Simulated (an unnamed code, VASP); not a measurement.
# Sn8O15F: VASP beside the unnamed code, part 2 of 2

Wanted: the spread between two codes on one cell, functional and k mesh. The cell is taken from a series of runs on this material, whose earlier steps may have relaxed, scaled, displaced or heated it; both programs get it as it stands.

VASP 6.6.1 and the unnamed code.

So far. Step 2 (VASP: single point, HSE06): The run ends at a pressure of -3.73 GPa, with forces up to 0.15 eV/Å.

## 3. The unnamed code: single point, HSE06

Level of this step: the unnamed code beside VASP: Kohn-Sham DFT, plane waves, HSE06 (unnamed code).

The unnamed code runs on its default PAW (the set named soft_2) files.

The same cell, functional and mesh now go to the unnamed code, which takes its cutoff from its data sets.

input.yaml

```yaml
crystal:
  lattice:
    - [-4.738, -4.738, 0.0]
    - [-4.738, 4.738, 0.0]
    - [0.0, -4.738, -6.373]
  atoms:
    - { symbol: Sn, position: [0.0230584581, 0.0, 0.0] }
    - { symbol: Sn, position: [0.2464567411, 0.7498792335, 0.499758467] }
    - { symbol: Sn, position: [0.4987304428, 0.5, 0.0] }
    - { symbol: Sn, position: [0.746215208, 0.2501207665, 0.500241533] }
    - { symbol: Sn, position: [0.6235573207, 0.8679376957, 0.7358753915] }
    - { symbol: Sn, position: [0.8751014157, 0.6228409055, 0.245681811] }
    - { symbol: Sn, position: [0.1207832268, 0.3771590945, 0.754318189] }
    - { symbol: Sn, position: [0.3594327122, 0.1320623043, 0.2641246085] }
    - { symbol: F, position: [0.7005810463, 0.0, 0.0] }
    - { symbol: O, position: [0.9427612341, 0.7486878755, 0.4973757511] }
    - { symbol: O, position: [0.1940772884, 0.5, 0.0] }
    - { symbol: O, position: [0.4401369851, 0.2513121245, 0.5026242489] }
    - { symbol: O, position: [0.6254043617, 0.1787220479, 0.7506194215] }
    - { symbol: O, position: [0.876066943, 0.9312522601, 0.2462344148] }
    - { symbol: O, position: [0.1223013578, 0.6850178454, 0.7537655852] }
    - { symbol: O, position: [0.3760237832, 0.4281026264, 0.2493805785] }
    - { symbol: O, position: [0.3239968955, 0.0, 0.0] }
    - { symbol: O, position: [0.554822538, 0.7462800393, 0.4925600786] }
    - { symbol: O, position: [0.8033129792, 0.5, 0.0] }
    - { symbol: O, position: [0.0473826165, 0.2537199607, 0.5074399214] }
    - { symbol: O, position: [0.6254043617, 0.5718973736, 0.7506194215] }
    - { symbol: O, position: [0.876066943, 0.3149821546, 0.2462344148] }
    - { symbol: O, position: [0.1223013578, 0.0687477399, 0.7537655852] }
    - { symbol: O, position: [0.3760237832, 0.8212779521, 0.2493805785] }
total_charge: 1
kpoints:
  mp_grid: { grid: [3, 3, 2] }
hamiltonian:
  xc: hse06
scf:
  occupations: { method: fixed }
  n_extra_bands: 7
output:
  eigenvalues: true
```

The run is started by

```console
$ dft run input.yaml --threads 3 --pin off --max-ram 92160MiB --backend cuda --events-out ev --progress --plain --runs-dir out --devices 1 --max-vram 13GiB
```

Numbers of over 12 decimals in the logs are rounded to 6 here.

The log of the run:

```text
Warning: crystal.symmetry: narrowed to the stabiliser of the k-point mesh — unitary ops 4 → 1; excluded 3 operations that carry a point of the 3×3×2 mesh (shift [0, 0, 0]) off the mesh (the run samples exactly the mesh kpoints.mp_grid names, as under crystal.symmetry.detect: false, and its converged state has the mesh's symmetry, not the crystal's; ε∞, the Born charges and the force constants of a linear response (`dielectric:` by the response, `phonons.method: dfpt`) are averaged over those of the crystal's operations that the state keeps within a tolerance, where `mesh_tensors`, `unaveraged_element` or `gamma_mean_max_change_ev_ang2` stands beside them; [rest of the remark cut]
scf.n_extra_bands = 7 over 104 filled bands (N_el = 208.0): the run solves 111 bands
GPUs: using 1 of 1 available (devices: 1).
Engine: dft, x86_64-unknown-linux-gnu
Pseudopotentials: kind: paw
Pseudopotential: Sn, paw, valence charge 14, recommended cutoff 420 eV (normal), Sn.paw
Pseudopotential: F, paw, valence charge 7, recommended cutoff 420 eV (normal), F.paw
Pseudopotential: O, paw, valence charge 6, recommended cutoff 420 eV (normal), O.paw
Functional definition: HSE06
  parameter a = 0.25
  parameter omega = 0.11/bohr
  exchange = pbe_x - a*pbe_x_sr(omega) + a*exact_x_sr(omega)
  correlation = pbe_c
davidson cushion auto → on  (no smearing: the cushion is to keep the highest requested band from converging to the state above it; pin scf.eigensolver.cushion to override)
device memory: the entry about to start is reckoned to put 4.9 GiB on a device that reports 43.6 GiB free (of which the cap on the GPU budget leaves the run 13.0 GiB)
GPU FFT provider: cuFFT
GPU libraries: cuBLAS 13.8.2, cuFFT 12.4.0, cuSOLVER 12.3.4
Crystal: 24 atoms, lattice volume = 286.130 Å³
Basis set: ecut = 420 eV, 5597 PW (Γ)
Bands: 111, of which v1, the nominal top of the filled ones, is band 104 counted from 1 (103 counted from 0)
Symmetry: 1 space group operations
k-points: 10 of 18 (time reversal used)
Non-local potential: Sn, projectors of the file, l = 0: 2, l = 1: 2, l = 2: 2, l = 3: 2
Non-local potential: F, projectors of the file, l = 0: 2, l = 1: 2, l = 2: 1
Non-local potential: O, projectors of the file, l = 0: 2, l = 1: 2, l = 2: 1
PAW form: soft (Blöchl's): semilocal exchange-correlation on the pseudo side does not see the compensation charge
PAW frozen core: Sn, regenerated for the run's functional, and the local potential with it (the file was generated under x = pbe(κ = 0.804, μ = 0.219515), c = pbe(β = 0.066725))
PAW frozen core: F, regenerated for the run's functional, and the local potential with it (the file was generated under x = pbe(κ = 0.804, μ = 0.219515), c = pbe(β = 0.066725))
PAW frozen core: O, regenerated for the run's functional, and the local potential with it (the file was generated under x = pbe(κ = 0.804, μ = 0.219515), c = pbe(β = 0.066725))
PAW one-centre angular grid: Sn, 590 points (default); XC on 64 Gauss nodes
PAW one-centre angular grid: F, 110 points (default); XC on 64 Gauss nodes
PAW one-centre angular grid: O, 110 points (default); XC on 96 Gauss nodes
Initial density: superposition of atomic densities (neutral atoms scaled as one to the charged cell's electrons: chi_scale 0, normalization atom), corrected by the library's trained network
Initial wavefunctions: pseudopotential atomic-orbital guess
GPU buffer pool allocated for 109350 grid points (all kernels)
GPU transforms: local potential and band sums: pruned to the plane-wave sphere, on 45×45×54
Functional: x = pbe(κ = 0.804, μ = 0.219515), c = pbe(β = 0.066725), warm-up for x = pbe(κ = 0.804, μ = 0.219515) + 0.25 (exact − pbe) at short range (hse, ω = 0.207870 Å⁻¹), c = pbe(β = 0.066725); HSE06 as pw.x's `hse` composes it (authors' and Libxc's form: `xc: wpbeh`)
SCF iter   1: F=—  HF=-57523.842550 eV  |F-HF|=—  |Δ(HF+E_count)|=         —  Δρ=1.17e-2  dr2=2.78e-1  ethr=1.77e-3  ⟨swp⟩=6.3  Hψ=5194  notcnv=0
preconditioner: auto → none  [insulator: Δε(μ)=1.173 eV  Ē_g=16.958 eV  n_scr=84 (ndim 8)  ℏωp=31.7 eV  f_vac=0.027]
iter 2 solved again at ethr=8.36e-6 eV; its pass at ethr=1.34e-4 eV (dr2=1.74e-2 eV) is discarded
SCF iter   2: F=—  HF=-57523.731298 eV  |F-HF|=—  |Δ(HF+E_count)|=   1.11e-1  Δρ=2.78e-3  dr2=1.71e-2  ethr=8.36e-6  ⟨swp⟩=3.2  Hψ=6148  notcnv=0  defer=1
SCF iter   3: F=—  HF=-57523.723965 eV  |F-HF|=—  |Δ(HF+E_count)|=   7.33e-3  Δρ=1.62e-3  dr2=6.20e-3  ethr=8.22e-6  ⟨swp⟩=4.0  Hψ=3267  notcnv=0
SCF iter   4: F=—  HF=-57523.721992 eV  |F-HF|=—  |Δ(HF+E_count)|=   1.97e-3  Δρ=6.49e-4  dr2=1.05e-3  ethr=2.98e-6  ⟨swp⟩=4.2  Hψ=2997  notcnv=0
[...]
Frozen-core exchange: fock
SCF iter   1: F=—  HF=-57554.362423 eV  |F-HF|=—  |Δ(HF+E_count)|=         —  Δρ=1.03e-2  dr2=1.93e-1  ethr=2.98e-8  ⟨swp⟩=11.0  Hψ=8743  notcnv=0
preconditioner: auto → none  [insulator: Δε(μ)=2.931 eV  Ē_g=19.460 eV  n_scr=84 (ndim 8)  ℏωp=31.7 eV  f_vac=0.033]
SCF iter   2: F=—  HF=-57554.309302 eV  |F-HF|=—  |Δ(HF+E_count)|=   5.31e-2  Δρ=5.05e-3  dr2=3.73e-2  ethr=2.98e-8  ⟨swp⟩=7.7  Hψ=6140  notcnv=0
SCF iter   3: F=—  HF=-57554.410940 eV  |F-HF|=—  |Δ(HF+E_count)|=   1.02e-1  Δρ=2.82e-3  dr2=2.33e-2  ethr=2.98e-8  ⟨swp⟩=7.0  Hψ=5599  notcnv=0
SCF iter   4: F=—  HF=-57554.404177 eV  |F-HF|=—  |Δ(HF+E_count)|=   6.76e-3  Δρ=6.17e-4  dr2=1.19e-3  ethr=2.98e-8  ⟨swp⟩=7.5  Hψ=5924  notcnv=0
SCF iter   5: F=—  HF=-57554.405906 eV  |F-HF|=—  |Δ(HF+E_count)|=   1.73e-3  Δρ=2.37e-4  dr2=1.69e-4  ethr=2.98e-8  ⟨swp⟩=5.1  Hψ=4620  notcnv=0
SCF iter   6: F=-57554.405873 eV  HF=-57554.405873 eV  |F-HF|=6.47e-7  |Δ(HF+E_count)|=   3.22e-5  Δρ=4.68e-5  dr2=3.12e-5  ethr=2.98e-8  ⟨swp⟩=4.0  Hψ=3225  notcnv=0
SCF 2 stopped early in 6 iterations: F = -57554.405873 eV  dr2 = 3.12e-5
hybrid outer 1: dexx = +1.155e-1 eV, tail = 7.54e-4 eV
GPU FFT provider: cuFFT
GPU libraries: cuBLAS 13.8.2, cuFFT 12.4.0, cuSOLVER 12.3.4
GPU buffer pool allocated for 109350 grid points (all kernels)
GPU transforms: local potential and band sums: pruned to the plane-wave sphere, on 45×45×54
Exchange kernel: α = 0.2500, screened, ω = 0.2079 Å⁻¹, Wigner–Seitz truncation, v(0) = 1040.6887 eV·Å³, q-mesh 3×3×2, nearest image of the exchange supercell L = 15.88 Å, pair-density grid 30×30×36, without the augmentation charges, whose exchange is taken in its separable form by FFT convolution over the k-point mesh (sized by the pseudopotential files, 40×40×45 at the most), smooth part of the exact exchange by density-matrix convolution in up to 5.05 GiB of GPU memory as planned if the GPU has room (build and FFT work areas not counted)
Frozen-core exchange: fock
SCF iter   1: F=—  HF=-57554.400200 eV  |F-HF|=—  |Δ(HF+E_count)|=         —  Δρ=7.40e-5  dr2=1.39e-5  ethr=1.81e-6  ⟨swp⟩=3.6  Hψ=2512  notcnv=0
preconditioner: auto → none  [insulator: Δε(μ)=2.929 eV  Ē_g=19.499 eV  n_scr=84 (ndim 8)  ℏωp=31.7 eV  f_vac=0.039]
SCF iter   2: F=—  HF=-57554.400244 eV  |F-HF|=—  |Δ(HF+E_count)|=   4.36e-5  Δρ=3.63e-5  dr2=2.08e-6  ethr=5.83e-9  ⟨swp⟩=5.5  Hψ=4478  notcnv=0
SCF iter   3: F=—  HF=-57554.400244 eV  |F-HF|=—  |Δ(HF+E_count)|=   2.60e-7  Δρ=1.42e-5  dr2=5.86e-7  ethr=8.22e-10  ⟨swp⟩=3.1  Hψ=2693  notcnv=0
SCF iter   4: F=—  HF=-57554.400246 eV  |F-HF|=—  |Δ(HF+E_count)|=   2.38e-6  Δρ=1.49e-5  dr2=4.86e-7  ethr=1.45e-10  ⟨swp⟩=5.6  Hψ=4025  notcnv=0
iter 5 solved again at ethr=2.93e-12 eV; its pass at ethr=1.45e-10 eV (dr2=6.09e-9 eV) is discarded
SCF iter   5: F=-57554.400246 eV  HF=-57554.400246 eV  |F-HF|=3.70e-9  |Δ(HF+E_count)|=   1.18e-7  Δρ=1.87e-6  dr2=1.18e-8  ethr=2.93e-12  ⟨swp⟩=5.0  Hψ=6462  notcnv=0
SCF 3 converged in 5 iterations: F = -57554.400246 eV  dr2 = 1.18e-8
hybrid outer 2: dexx = +1.377e-5 eV, tail = 4.38e-7 eV, Δε = 4.55e-3 eV (about 1.55e-4 eV left of the loop's levels)
the search or the solves at the SCF's close seem to have found levels that the self-consistency loop had missed (the run counts 1). By its estimate they hold under 1e-12 electrons; where the run keeps them, the occupations were computed again with them
hybrid SCF converged: 2 outer / 11 inner (+6 warm-up), last move |dexx| = 1.38e-5 eV, tail = 4.38e-7 eV
Stability not checked: this state was not tested for a lower state beside it, because the functional holds exact exchange (a hybrid, or Hartree-Fock), whose exchange loop this test does not read (fock_operator; see scf.lower_state_search)
Free energy (F): -57554.400240 eV
Frozen-core exchange: fock
Harris-Foulkes:  -57554.400240 eV  (|F-HF|=3.70e-9)
Internal energy: -57554.400240 eV  (E = F + TS)
E sigma→0 (E₀):  -57554.400240 eV
Fermi energy:    8.104489 eV
--- Per-component energies (eV) ---
  E_band       = -912.738919
  E_kinetic    = 4366.494288
  E_local      = -11628.441814  (includes V_loc(G=0)·N_el)
  E_nonlocal   = 538.648982
  E_hartree    = 6054.051128
  E_xc         = -3326.485560
  E_vxc        = -1789.104707  (∫ρ·V_xc dr)
  E_exx        = -614.616771  (= α·E_x^exact, valence–valence)
  E_paw        = -36080.358563  (= ΣΔE_a)
  E_vpaw       = -3279.235205  (= ΣTr[D̂ρ^β])
  E_aug_tail   = 0.039109  (compensation charges beyond the density's cutoff)
  E_ewald      = -16865.371927
  E_core_change = 1.640888  (= ΣΔE_core)
  E_smearing   = -0.000000  (= −TS)
  E_closure    = 0.000000  (closes the sum)
  E_deformation_potential = 17.830099  (in the stress; not in F)
  Σ components = -57554.400240   (vs F -57554.400240, Δ=0.00e0)
--- Band table (eV; the first three rows and the last of 10) ---
  k-point 0: bands = [... 100 lower, 7.4253, 7.4872, 7.5058, 8.1045, 11.0337, 15.0180, 15.0872, 15.2801, ... 3 higher]
  k-point 1: bands = [... 100 lower, 7.3618, 7.3926, 7.6212, 7.6349, 13.6220, 13.6279, 14.7582, 14.9215, ... 3 higher]
  k-point 2: bands = [... 100 lower, 7.3303, 7.4934, 7.5263, 7.8702, 12.5052, 14.5985, 15.2608, 15.3924, ... 3 higher]
  k-point 9: bands = [... 100 lower, 7.4338, 7.4889, 7.5485, 7.7059, 13.2142, 14.9001, 15.0837, 15.5129, ... 3 higher]
```

Elapsed: 45 s, on 1 × NVIDIA H100 80GB HBM3 (shared by up to 6 runs) with 3 threads of AMD EPYC 7R13 (Zen 3), shared host; peak memory 1.8 GiB.

In the SCF lines HF is the Harris–Foulkes energy and dr2 the Hartree energy of the density residual, in eV; the loop may stop once dr2 is under the threshold and the program's other checks hold. Hψ counts applications of the Hamiltonian.

## 4. Differences

Known differences besides the potentials themselves: exact exchange at q = 0 is treated differently, which shows on coarse meshes; VASP keeps PBE cores, the unnamed code makes them for the functional; fixed occupations in the unnamed code, narrow Gaussian smearing in VASP; the cutoff is 420 eV in the unnamed code and 520 eV in VASP (PREC = Accurate, projectors in real space); VASP takes a coarser grid for exact exchange (PRECFOCK = Fast). Total energies have different zeros and are not compared.

The two programs side by side:

| quantity | unnamed code | VASP | difference |
| --- | --- | --- | --- |
| gap on the k mesh (eV) | 2.929 | 2.915 | +0.014 |

A gap on the mesh is an upper bound, since the band edges may lie between its points. The cell carries a charge of +1 e against a uniform background, so its pressure also hangs on how the neutralising background is counted, and in a defect's cell a gap may be the spacing between its levels.

## 5. What came out

| Quantity | Value |
| --- | --- |
| difference in gap on the k mesh (single point, HSE06) | 0.014 eV |

**Reading.** The difference in gap on the k mesh is 0.014 eV (single point, HSE06), within the 0.08 eV picked in this series as the mark of a large difference. How closely two codes agree says nothing of how well the functional describes the real material.

[Lines on the potential files, build, host, timing and source positions are cut from VASP's logs without a mark.]

[Logs are printed without paths, hosts, clocks, repeated set-up lines and the standing remarks that a program may print on its own settings, such as how far it seeks lower states.]

[Hosts, paths, dates, database ids (printed as entryN), source tags and the programs' standing remarks are cut or masked in the printed files.]

[VASP runs that did not converge can be left out without a line of their own.]
